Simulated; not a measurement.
Notes on a calculation: TeO2 in the fluorite structure

Computed with an electronic-structure code (plane waves, PAW, 420 eV cutoff): PBEsol, scalar-relativistic, no spin polarisation, Γ-centred 10×10×10 mesh, 0.05 eV Gaussian smearing. The datasets are the program's generated set soft_2.

The start was a prototype's sites filled with these elements. The Crystallography Open Database lists the compound in space groups Pbca, P41212, so this is a trial structure.

The start:

```cif
data_structure
_symmetry_space_group_name_H-M 'P 1'
_symmetry_Int_Tables_number 1
_cell_length_a 3.9902
_cell_length_b 3.9902
_cell_length_c 3.9902
_cell_angle_alpha 60.000
_cell_angle_beta 60.000
_cell_angle_gamma 60.000
_cell_volume 44.92
loop_
_atom_site_label
_atom_site_type_symbol
_atom_site_fract_x
_atom_site_fract_y
_atom_site_fract_z
_atom_site_occupancy
Te1 Te 0.00000 0.00000 0.00000 1
O1 O 0.25000 0.25000 0.25000 1
O2 O 0.75000 0.75000 0.75000 1
```

The first steps of the search for zero pressure:

```
run   level    k-mesh        kind  V (Å³/atom)  P (GPa)  gap on the mesh (eV)
  1  PBEsol  10×10×10  fixed cell        14.97    -20.9                  0.66
```

**Question.** At which volume does PBEsol reach zero pressure?

**Answer.** 12.57 Å³/atom, about 16.0 % under the start.

The steps that followed:

```
run   level    k-mesh        kind  V (Å³/atom)  P (GPa)  E − E(final) (meV/atom)  gap on the mesh (eV)
  2  PBEsol  10×10×10  fixed cell        13.48    -10.5                     31.5                  0.74
  3  PBEsol  10×10×10  fixed cell        12.54      0.5                      0.0                  0.73
  4  PBEsol  10×10×10  fixed cell        12.57      0.0                      0.0                  0.73
```

The cell is relaxed to zero pressure at this level.

The final structure (symmetry read at 0.01 Å). The structure is cubic, space group Fm-3m (No. 225). Conventional cell: a = 5.324 Å, b = 5.324 Å, c = 5.324 Å, α = 90.00°, β = 90.00°, γ = 90.00°. Te (site symmetry m-3m) is surrounded by 8 O at 2.31 Å. O (site symmetry -43m) is surrounded by 4 Te at 2.31 Å. (Shells end 15 % past the nearest neighbour.)

```csv
atom,site,symmetry,x,y,z
Te,4a,m-3m,0.0000,0.0000,0.0000
O,8c,-43m,0.2500,0.7500,0.7500
```

- At the final geometry the gap, band path included, is 0.72 eV.
- The equation of state gives B0 = 176 GPa and B0′ = 4.3.
- The elastic tensor is positive definite (smallest eigenvalue 48 GPa).
- Against the elements' standard states, run alike and uncorrected, the formation energy is -0.79 eV/atom.

**What lies behind the numbers.**

Within 0.6 eV of the edges the projected states are 78 % O 2p at the top of the valence band and 73 % Te 5p at the bottom of the conduction band. 

Kohn–Sham gaps of semilocal functionals lie under measured ones, often by a third or more. These numbers lack spin–orbit coupling. A displaced or strained copy of the relaxed cell lay 9.9 meV/atom lower, so the structure isn't a true minimum at this level.

Wall time of the runs with 3 atoms in the input, where recorded: PBEsol single point (10 runs), 1.1 to 3.6 s each; PBEsol elastic-constant run, 22 s. They ran on 4 threads (processor not recorded). The times give a sense of scale, and aren't a controlled comparison. The program was a development build.
